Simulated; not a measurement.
# Forms of Si4Cl: one energy to predict

Computed with an electronic-structure code, DFT PBE, scalar-relativistic, plane waves, PAW. Settings: cutoff 420 eV, Γ-centred meshes spaced at most about 0.3 Å⁻¹, and about 0.25 Å⁻¹ or finer for metals (2π included), Gaussian smearing. No spin polarisation.

These are static total energies at zero pressure. Rows are sorted by volume; energies count from the lowest form computed. Coordination counts Si atoms around Cl (those within 1.25 times the shortest such distance or 1.15 times the sum of covalent radii). The table shows 5 of 8 forms computed.

| row | form | source | atoms | coordination | V (Å³/atom) | gap on mesh (eV) | ΔE (meV/atom) |
| --- | --- | --- | --- | --- | --- | --- | --- |
| 1 | P-43m | invented | 5 | Cl 4 | 19.9 | 0 | 862 |
| 2 | P6/mmm | invented | 5 | Cl 2 | 22.4 | 0 | ? |
| 3 | P4/mmm | invented | 5 | Cl 4 | 22.4 | 0 | 868 |
| 4 | P-1 | invented | 10 | Cl 1 | 23.7 | 0 | 0 |
| 5 | Cmmm | invented | 5 | Cl 2 | 24.3 | 0 | 349 |

The cell of row 2:

Space group P6/mmm (No. 191). a = 4.169 Å, b = 4.169 Å, c = 7.441 Å, α = 90.00°, β = 90.00°, γ = 120.00°
```
atom  site  symmetry       x       y       z
  Si    2c      -6m2  0.3333  0.6667  0.0000
  Si    2e       6mm  0.0000  0.0000  0.8244
  Cl    1b     6/mmm  0.0000  0.0000  0.5000
```

Question: How far above the lowest form does the open row lie?

Answer: 0.32 eV/atom, which puts it above row 4 and below row 5. Counting Si atoms around Cl, row 2 has Cl 2 and the lowest form (row 4) has Cl 1. Row 2 holds Si–Si nets (shortest 2.41 Å); the lowest form (row 4) holds Si–Si bonds in all directions (shortest 2.30 Å).

An observed structure of this formula, if there is one, may be missing.

For metals, differences of a few meV/atom aren't resolved. Weakly bound directions are ill-defined at this level, which has no dispersion term (Cmmm), and this can change margins and order among such cells. Cells relaxed within their symmetry can be saddle points. Some types were kept out of the candidates beforehand, so the set may lack a known form.

Among the forms shown, the energy rises with the number of Si atoms around Cl: lowest for terminal Cl, intermediate for the two bridging forms and highest for the two fourfold ones. This fits the chemistry of chlorine, which needs only one electron to close its shell and does so best in a single, short, polar Si–Cl bond. In row 2 Cl instead sits midway between two Si atoms in a linear bridge, with both contacts well beyond a normal Si–Cl bond. The silicon framework probably adds to the cost, since flat honeycomb nets capped by further Si atoms are far from the tetrahedral bonding silicon prefers; the energies don't separate the two effects.

The five-atom cells hold an odd number of electrons, so without spin polarisation they have to be metallic. Row 4 has an even count, and its zero gap may reflect unsaturated or strained Si–Si bonding, or PBE's tendency to underestimate gaps. Nothing here tests stability against separation into silicon and SiCl4, the natural competing products.
